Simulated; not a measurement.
An input:

```yaml
crystal:
  lattice:
    - [1.8527304186, -5.7062613845, 0.0]
    - [1.8527304186, 5.7062613845, 0.0]
    - [0.0, 0.0, 4.6691110013]
  atoms:
    - { symbol: As, position: [0.1059894032, 0.8940105968, 0.9312775131] }
    - { symbol: As, position: [0.6059894032, 0.3940105968, 0.5687224869] }
    - { symbol: As, position: [0.8940105968, 0.1059894032, 0.0687224869] }
    - { symbol: As, position: [0.3940105968, 0.6059894032, 0.4312775131] }
hamiltonian:
  xc: pbe
  pseudopotentials:
    kind: paw
    paw:
      As: "pseudopotentials/As.paw"
basis:
  ecutwfc: 420
  fft_grid_basis: typed
kpoints:
  mp_grid: { grid: [12, 12, 9], shift: [0, 0, 0] }
magnetization:
  spin_polarized: false
scf:
  occupations: { method: fermi_dirac, width: 0.1 }
```

and its output:

```
Engine: dft, x86_64-unknown-linux-gnu
Pseudopotentials: kind: paw
Pseudopotential: As, paw, valence charge 15, recommended cutoff 420 eV (normal) 
Functional definition: PBE
  parameter kappa = 0.804
  parameter beta = 0.06672455060314922
  exchange = pbe_x(kappa = kappa, mu = beta*pi^2/3)
  correlation = pbe_c(beta = beta)
Crystal: 4 atoms, lattice volume = 98.725 Å³
Basis set: ecut = 420 eV, 1915 PW (Γ)
Bands: 35, of which v1, the nominal top of the filled ones, is band 30 counted from 1 (29 counted from 0)
Symmetry: 8 space group operations
Space group: Cmce (ITA 64), of the structure as read, at distance tolerance 4.6e-5 Å
k-points: 215 of 1296
Non-local potential: As, projectors of the file, l = 0: 2, l = 1: 2, l = 2: 3, l = 3: 1
PAW form: soft (Blöchl's): semilocal exchange-correlation on the pseudo side does not see the compensation charge
PAW one-centre angular grid: As, 590 points (default); XC on 64 Gauss nodes
Initial density: superposition of atomic densities (neutral atoms: chi_scale 0, normalization atom), corrected by the library's trained network
Initial wavefunctions: pseudopotential atomic-orbital guess
Functional: x = pbe(κ = 0.804, μ = 0.2195149727645171), c = pbe(β = 0.06672455060314922)
SCF iter   1: F=—  HF=-19424.484863 eV  |F-HF|=—  |Δ(HF+E_count)|=         —  Δρ=1.28e-3  dr2=1.19e-3  ethr=1.77e-3  ⟨swp⟩=5.9  Hψ=28587  notcnv=0
SCF iter   2: F=—  HF=-19424.484925 eV  |F-HF|=—  |Δ(HF+E_count)|=   6.14e-5  Δρ=8.07e-4  dr2=6.11e-4  ethr=1.99e-6  ⟨swp⟩=2.6  Hψ=15300  notcnv=0
SCF iter   3: F=—  HF=-19424.485273 eV  |F-HF|=—  |Δ(HF+E_count)|=   3.49e-4  Δρ=1.89e-4  dr2=8.28e-5  ethr=1.02e-6  ⟨swp⟩=3.0  Hψ=14938  notcnv=0
SCF iter   4: F=—  HF=-19424.485247 eV  |F-HF|=—  |Δ(HF+E_count)|=   2.69e-5  Δρ=1.24e-4  dr2=2.16e-5  ethr=1.38e-7  ⟨swp⟩=2.0  Hψ=13978  notcnv=0
SCF iter   5: F=—  HF=-19424.485252 eV  |F-HF|=—  |Δ(HF+E_count)|=   5.24e-6  Δρ=3.13e-5  dr2=3.23e-6  ethr=3.60e-8  ⟨swp⟩=2.0  Hψ=9231  notcnv=0
SCF iter   6: F=—  HF=-19424.485251 eV  |F-HF|=—  |Δ(HF+E_count)|=   3.13e-7  Δρ=1.71e-5  dr2=6.78e-7  ethr=5.38e-9  ⟨swp⟩=3.0  Hψ=14259  notcnv=0
SCF iter   7: F=-19424.485252 eV  HF=-19424.485252 eV  |F-HF|=5.94e-9  |Δ(HF+E_count)|=   8.04e-8  Δρ=4.39e-6  dr2=4.75e-8  ethr=1.67e-10  ⟨swp⟩=1.6  Hψ=18811  notcnv=0
SCF 1 converged in 7 iterations: F = -19424.485252 eV  dr2 = 4.75e-8
SCF converged after 7 iterations
Free energy (F): -19424.485252 eV
Harris-Foulkes:  -19424.485252 eV  (|F-HF|=5.94e-9)
Internal energy: -19424.479684 eV  (E = F + TS)
E sigma→0 (E₀):  -19424.482468 eV
Entropy (-TS):   -0.005568 eV (-1.392 meV/atom)
Fermi energy:    8.589151 eV
--- Per-component energies (eV) ---
  E_band       = -1044.376830
  E_kinetic    = 408.000081
  E_local      = -7525.418390  (includes V_loc(G=0)·N_el)
  E_nonlocal   = -2682.794985
  E_hartree    = 4069.598616
  E_xc         = -315.568216
  E_vxc        = -314.954587  (∫ρ·V_xc dr)
  E_paw        = -7338.554043  (= ΣΔE_a)
  E_vpaw       = 931.594708  (= ΣTr[D̂ρ^β])
  E_aug_tail   = 0.000030  (compensation charges beyond the density's cutoff)
  E_ewald      = -6039.742776
  E_smearing   = -0.005568  (= −TS)
  E_closure    = -0.000000  (closes the sum)
  Σ components = -19424.485252   (vs F -19424.485252, Δ=0.00e0)
```

Command:

```sh
dft run input.yaml --threads 1 --pin off --max-ram 3584MiB --backend cpu --events-out ev --progress --plain --runs-dir out
```

On 1 thread of Intel(R) Xeon(R) Platinum 8259CL CPU @ 2.50GHz (Skylake/Cascade Lake) (shared host) this took about 45 s of wall time and 43 s of CPU time.
